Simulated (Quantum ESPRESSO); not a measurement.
PdAu in Quantum ESPRESSO: the effect of target pressure

Crystal: PdAu.

```xyz
2
Lattice="3.0511 0.0000 0.0000 -1.5256 2.6423 0.0000 0.0000 0.0000 4.5750" Properties=species:S:1:pos:R:3 pbc="T T T"
Pd    0.0000    0.0000    2.2875
Au    1.5256    0.8808    0.0000
```

The cell was built by a generator and needn't be a form met in nature.

Alike in all runs:

* Program: Quantum ESPRESSO 7.5
* Task: relaxation of cell and atoms
* Functional: PBE
* Potentials or basis: SSSP 1.3 efficiency PBE
* Cutoff: 939 eV
* Density cutoff: 3755 eV
* k mesh: 10 × 10 × 6
* Occupations: fermi-dirac, width 0.05 eV
* Spin: no spin polarisation

Each run relaxes the cell or the atoms first.

```tsv
target pressure	relaxed volume (Å³/atom)
0 GPa	16.60
2 GPa	16.39
5 GPa	16.11
10 GPa	?
20 GPa	15.05
30 GPa	14.53
```

Q: What does the run with target pressure 10 GPa give?

A: Relaxed volume 15.70 Å³/atom.

Worked out: In Murnaghan's law V^(-B') rises as a straight line in P. The other rows fit best with B' = 5.3, V0 = 16.60 Å³/atom and B0 = 155 GPa, which gives 15.70 Å³/atom at 10 GPa, against the run's 15.70.

Caveats: the volume moved by over 15 % at a fixed basis, so the end points are rough (some runs).

Timing: 6 timed runs behind this (PBE cell relaxation; inputs of 2 atoms) took 2.5 to 2.9 min of wall time each (median 2.8 min), on 2 MPI ranks of Arm Neoverse V1. Launch command: `OMP_NUM_THREADS=1 mpirun -n 2 pw.x -nk 2 -in pw.in > pw.out`. The hosts were shared with other jobs, which can slow a run.
